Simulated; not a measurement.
# Levels of theory for Al3BAs4 (ordering on zincblende)

All numbers come from a PAW code. The calculation is non-magnetic, and the structure need not be a phase that has been made.

Structure: Al3BAs4, ordered on the zincblende lattice (R3m) with 8 atoms a cell, at its r2SCAN minimum. The symmetry is R3m (No. 160, trigonal); conventional cell a = 3.869 Å, c = 38.296 Å, 20.68 Å³ an atom. B is surrounded by 4 As at 2.08–2.33 Å; Al is surrounded by 4 As at 2.41–2.46 Å; Al is surrounded by 4 As at 2.41–2.44 Å; As is surrounded by 3 B at 2.33 Å and 1 Al at 2.46 Å; As is surrounded by 4 Al at 2.41–2.44 Å; As is surrounded by 1 B at 2.08 Å and 3 Al at 2.41 Å.

```cif
data_structure
_symmetry_space_group_name_H-M 'R3m:H'
_symmetry_Int_Tables_number 160
_cell_length_a 3.8687
_cell_length_b 3.8687
_cell_length_c 38.2958
_cell_angle_alpha 90.000
_cell_angle_beta 90.000
_cell_angle_gamma 120.000
_cell_volume 496.37
loop_
_atom_site_label
_atom_site_type_symbol
_atom_site_symmetry_multiplicity
_atom_site_Wyckoff_symbol
_atom_site_fract_x
_atom_site_fract_y
_atom_site_fract_z
_atom_site_occupancy
B1 B 3 a 0.00000 0.00000 0.00190 1
Al1 Al 3 a 0.00000 0.00000 0.25383 1
Al2 Al 3 a 0.33333 0.66667 0.16669 1
Al3 Al 3 a 0.66667 0.33333 0.07951 1
As1 As 3 a 0.00000 0.00000 0.31816 1
As2 As 3 a 0.33333 0.66667 0.23049 1
As3 As 3 a 0.66667 0.33333 0.14330 1
As4 As 3 a 0.00000 0.00000 0.05611 1
```

Relaxed lattice by functional, symmetry kept:
```
functional  k mesh  a (Å)   c (Å)  volume (Å³/atom)
       PBE   8×8×8  3.897  38.622             21.17
    r2SCAN   8×8×8  3.869  38.296             20.68
```

Gaps on the r2SCAN cell, each the least over its mesh and the special points:
```csv
level,k mesh,gap (eV),kind,edges,least direct gap (eV),rough cost
PBE,8×8×8,0.42,direct,Γ,0.42,60 core-seconds
PBE+SOC,8×8×8,0.32,direct,Γ,0.32,6 core-minutes
r2SCAN,8×8×8,0.66,direct,Γ,0.66,2.1 core-minutes
HSE06,4×4×4,1.14,direct,Γ,1.14,11 core-minutes
PBE0,4×4×4,1.81,direct,Γ,1.81,11 core-minutes
```
PBE, PBE+SOC: smearing of 0.02 eV; the others have fixed occupations.
Wave cutoffs: 420 eV, 500 eV (r2SCAN).
Costs come from shared machines and give only the order; PBE's includes the band path. The runs had 4 threads of Arm Neoverse V2, on a shared host.

HSE06 gives a direct gap of 1.14 eV at Γ. Spin-orbit coupling changes the PBE gap by -0.098 eV, to 0.32 eV.

r2SCAN covers 33 % of the step from PBE to HSE06, while HSE06 needs about 5 times r2SCAN's rough cost (on a coarser mesh). For gaps to 0.1 eV, spin-orbit coupling (up to 0.10 eV here) is at the margin. All these functionals give a gap of the same kind, direct.

Only the levels marked +SOC include spin-orbit coupling.
